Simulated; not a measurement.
Crystal: CuO.

```xyz
2
Lattice="2.8363 0.0000 0.0000 -1.4182 2.4563 0.0000 0.0000 0.0000 2.7681" Properties=species:S:1:pos:R:3 pbc="T T T"
Cu    0.0000    0.0000    0.0000
O     1.4182    0.8188    1.3841
```

Measurements of this composition are mostly on another form, of space group No. 15.

| Item | Value |
| --- | --- |
| Program | unnamed code |
| Task | relaxation of cell and atoms |
| Functional | RPBE |
| Dispersion | D3(BJ) |
| Potentials or basis | built-in PAW |
| Cutoff | 420 eV (not typed: the program's choice for these potentials) |
| k mesh | 11 × 11 × 10 |
| Occupations | fermi-dirac, width 0.05 eV |
| Spin | no spin polarisation |

At the start: volume 9.64 Å³/atom.

Question: Where does the relaxation end?

Answer: It ends after 8 steps and the volume is 8.71 Å³/atom (-9.6 %); space group P-6m2 (No. 187, to 0.05 Å).

Step by step:
```tsv
step	energy change (eV)	largest force (eV/Å)	volume (Å³)
1	0.0000	0.0000	19.29
2	-0.0962	0.0000	18.30
3	-0.1279	0.0000	17.29
4	-0.1283	0.0000	17.47
5	-0.1284	0.0000	17.45
6	-0.1223	0.0000	17.45
7	-0.1224	0.0000	17.43
8	-0.1223	0.0000	17.43
```

Final structure:
```
Cu O
1.0
     2.75546    0.00000    0.00000
    -1.37773    2.38630    0.00000
     0.00000    0.00000    2.65012
Cu O
1 1
Direct
  0.00000 0.00000 0.00000
  0.66667 0.33333 0.50000
```

Caveat: the plane-wave basis is chosen anew once the cell has moved, so the energies of steps on either side of that aren't comparable; the pressure holds a Pulay correction of +0.8 GPa for the finite cutoff; an odd number of electrons without spin polarisation forces a metal; a magnetic or distorted state may lie lower; the run has no spin polarisation; pairwise dispersion overbinds metals, which lowers pressure and volume; the PAW data sets come from PBE, with cores solved anew for the run's functional, which leaves a small shift of forces and pressure.

The RPBE+D3(BJ) cell relaxation behind this (2 atoms in its input) took 15 s (wall time) on 2 threads of Arm Neoverse V1, with a peak memory of 0.35 GiB. Launch command: `dft run input.yaml --threads 2 --pin off --max-ram 5632MiB --backend cpu --events-out ev --progress --plain --runs-dir out`. The host was shared with other jobs. The program was a development build.
